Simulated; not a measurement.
4 guesses for CrCuTe₃ and where they end

Computed with an electronic-structure code, DFT PBE, scalar-relativistic, plane waves, PAW. Settings: cutoff 420 eV, Γ-centred meshes spaced at most about 0.3 Å⁻¹, and about 0.25 Å⁻¹ or finer for metals (2π included), Gaussian smearing. Collinear spin in cells that started with moments and kept them past the coarse steps, no spin elsewhere.

Each guess was relaxed in cell and atoms at zero pressure, within the symmetry of its start. Temperature and zero-point effects are left out. Coordination counts Te atoms around Cr and Cu (those within 1.25 times the shortest such distance or 1.15 times the sum of covalent radii; a plus sign parts nearer from farther groups; the shortest distance is added where it is long for a bond).

```tsv
guess	made from	start group	V start (Å³/atom)	end group	V end (Å³/atom)	coordination at the end	gap on mesh (eV)	largest moment (μB)	E over the lowest end (meV/atom)
1	random cell	P6/mmm	27.6	P6/mmm	32.3	Cr 12 from 3.9 Å, Cu 6	0	3.9	498
2	KCrF3 type	P4/mmm	23.9	?	?	?	?	?	?
3	KCrCl3 type	P4mm	23.5	P4mm	30.3	Cr 4, Cu 1+5	0	3.7	0
4	Na3ClO type	Pm-3m	23.5	Pm-3m (cubic perovskite)	27.7	Cr 12 from 3.7 Å, Cu 6	0	4.5	338
```

Guess 2 as it starts:

```
Cr Cu Te
1.0
     4.73768    0.00000    0.00000
     0.00000    4.73768    0.00000
     0.00000    0.00000    5.32448
Cr Cu Te
1 1 3
Cartesian
  0.0000 0.0000 0.0000
  2.3688 2.3688 2.6622
  0.0000 0.0000 2.6622
  0.0000 2.3688 0.0000
  2.3688 0.0000 0.0000
```

**Question.** Predict the end of this guess and its energy over the lowest end.

**Answer.** It ends in the cubic perovskite type, space group Pm-3m (No. 221), with a = 5.214 Å, 28.3 Å³/atom and no gap, with moments up to 2.6 μB. It lies 0.34 eV/atom over the lowest end, above guess 3 and within the noise of guess 4. Counting Te atoms around Cr and Cu, this end has Cr 6, Cu 12 from 3.7 Å and the lowest (guess 3) has Cr 4, Cu 1+5.

```
CELL_PARAMETERS angstrom
5.21388 0.00000 0.00000
0.00000 5.21388 0.00000
0.00000 0.00000 5.21388
ATOMIC_POSITIONS crystal
Cr 0.00000 0.00000 0.00000
Cu 0.50000 0.50000 0.50000
Te 0.00000 0.00000 0.50000
Te 0.00000 0.50000 0.00000
Te 0.50000 0.00000 0.00000
```

Energies over the elements count from the elements' standard structures at the same level, with no fitted energy shifts.

**Question.** Is the lowest end bound against the elements?

**Answer.** No: its formation energy is +0.33 eV/atom. A positive value: parting into the elements would lower its energy.

The k mesh leaves some 4 meV/atom of noise in the energy of each metallic cell. Spin–orbit coupling, which can matter for Te, is left out. The reference form of Te is held partly by dispersion forces, which this level lacks. Another magnetic order may lie lower. Cells relaxed within their symmetry can be saddle points. A lower structure may well exist outside this small set. Some candidate types were left out of the draw beforehand, so a known form may be missing.

Time and hardware: 4 of the runs behind this (PBE cell relaxation; inputs of 5 atoms) needed 2.1 to 19 min of wall time each, on one thread of Arm Neoverse V1. Launch command: `dft run input.yaml --threads 1 --pin off --max-ram 2560MiB --backend cpu --events-out ev --progress --plain --runs-dir out`. The hosts were shared, and the program was a development build.
